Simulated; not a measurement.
Runs of the program on TaC. Symmetry: P-6m2, No. 187, hexagonal system. The conventional cell has a = 3.052 Å, b = 3.052 Å, c = 2.878 Å, α = 90.00°, β = 90.00°, γ = 120.00°. Ta (site symmetry -6m2) is surrounded by 6 C at 2.27 Å. C (site symmetry -6m2) has 6 Ta at 2.27 Å as nearest neighbours. The cell was built by a generator and needn't be a form met in nature.

```csv
task,level,potentials or basis,k mesh,cutoff (eV),smearing,basis error allowed,mesh quality,gap on the mesh (eV),pressure (GPa)
single point,PBE,"all-electron LAPW, scalar-relativistic",6 × 6 × 5,288,fermi-dirac 0.03 eV,0.002 eV/atom,coarse,none,(a)
electric field gradients,PBE,all-electron PAW datasets made for the crystal,10 × 10 × 9,440,fermi-dirac 0.05 eV,-,not flagged,none,0.0
phonons,PBEsol,all-electron PAW datasets made for the crystal,10 × 10 × 9,440,fermi-dirac 0.05 eV,-,not flagged,none,-
single point,PBE,"all-electron LAPW, scalar-relativistic",6 × 6 × 5,288,fermi-dirac 0.04 eV,0.002 eV/atom,coarse,none,0.6
density of states,PBE,all-electron PAW datasets made for the crystal,10 × 10 × 9,440,fermi-dirac 0.05 eV,-,not flagged,none,0.0
phonons,PBE,"all-electron LAPW, scalar-relativistic",10 × 10 × 9,308,fermi-dirac 0.05 eV,0.002 eV/atom,not flagged,none,-
```

Alike in all rows: no spin polarisation; cell as given.

**Question.** Estimate the missing entries.

**Answer.** (a) 0.7.

Caveats: some runs use coarse meshes; the k mesh is thin for a metal, which can move the energy by tens of meV per atom (some runs); a metal's response needs a denser mesh (some runs); the program warned that the printed levels may be off, so bands, gaps and densities of states are rough (some runs); the density of states is complete only up to the lowest level of the last band computed (some runs).

A k mesh can miss the band edges, and the runs leave out spin-orbit coupling on Ta.

A gap of «none» marks a metal or a gap under the smearing width.

The runs don't all hold the same shells in valence.

Cost: 6 timed runs behind this took 17 s to 7.8 min of wall time each (median 46 s), on one thread of AMD EPYC (Zen 3) or Intel Xeon at 2.5 GHz (Skylake/Cascade Lake). Of these: PBE single point (2 runs, 2 atoms), 17 s each; PBEsol phonon run, 6.4 min; PBE phonon run, 7.8 min. Launch command: `dft run input.yaml --threads 1 --pin off --max-ram 3072MiB --backend cpu --events-out ev --progress --plain --runs-dir out`. This isn't a like-for-like benchmark. The hosts were shared, and the program was a development build.
